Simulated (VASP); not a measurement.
Write the native input for VASP 6.6.1 that does the following.

- Task: single point
- Functional: optB86b-vdW
- Potentials or basis: VASP PAW PBE potentials, release 64 (Ni, C)
- Cutoff: 520 eV
- k mesh: 12 × 12 × 1
- Occupations: fermi-dirac, width 0.05 eV
- Spin: collinear spin, ferromagnetic start
- Starting moments: [1.0, 1.0, 1.0, 1.0, 1.0, 0.0, 0.0] μB
- Further INCAR settings: ALGO = Normal; EDIFF = 1e-06; NBANDS = 42

The structure of Ni5C2 lies in POSCAR:

```
Ni5C2
1.0
    2.4920000000      0.0000000000      0.0000000000
   -1.2460000000      2.1581353062      0.0000000000
    0.0000000000      0.0000000000     29.1360000000
Ni C
5 2
Direct
    0.0000000000      0.0000000000      0.2230917079
    0.3333333333      0.6666666667      0.2929022515
    0.6666666667      0.3333333333      0.3627127952
    0.0000000000      0.0000000000      0.4325233388
    0.3333333333      0.6666666667      0.5023338825
    0.3333333333      0.6666666667      0.7769082921
    0.6666666667      0.3333333333      0.7769082921
```

The cell was built by a generator and needn't be a form met in nature.

The input as run:

INCAR

```
SYSTEM = Ni5C2
PREC = Accurate
ENCUT = 520
EDIFF = 1E-6
ISMEAR = -1
SIGMA = 0.05
LREAL = .FALSE.
LASPH = .TRUE.
NELM = 100
ALGO = Normal
ISIF = 2
LWAVE = .FALSE.
LCHARG = .FALSE.
ISPIN = 2
MAGMOM = 1 1 1 1 1 0 0
LORBIT = 11
LMAXMIX = 4
GGA = MK
LUSE_VDW = .TRUE.
AGGAC = 0.0
PARAM1 = 0.1234
PARAM2 = 1.0
NBANDS = 42
```

KPOINTS

```
regular mesh
0
G
  12 12 1
  0 0 0
```

Potentials or basis: VASP PAW PBE potentials, release 64 (Ni, C).

Launch:

```sh
$ cat potpaw_PBE.64/Ni/POTCAR potpaw_PBE.64/C/POTCAR > POTCAR
$ mpirun -np 1 vasp_std > vasp.out
```

Results of the run:

- Largest force: 0.329 eV/Å
- Band gap on the k mesh: none (metal or under the smearing width)
- Net moment: 3.31 μB per cell
- Site moments: Ni +0.67, +0.69, +0.66; C +0.00 μB
- Valence electrons inside the program's atomic spheres: Ni 9.18, 9.31; C 2.61

Caveat: the PAW data sets were made with another functional, which shifts forces and pressure a little.

Run time: 17 min on 1 thread of Intel(R) Xeon(R) 6975P-C (Granite Rapids), with other jobs on the host, peak memory 0.89 GiB.
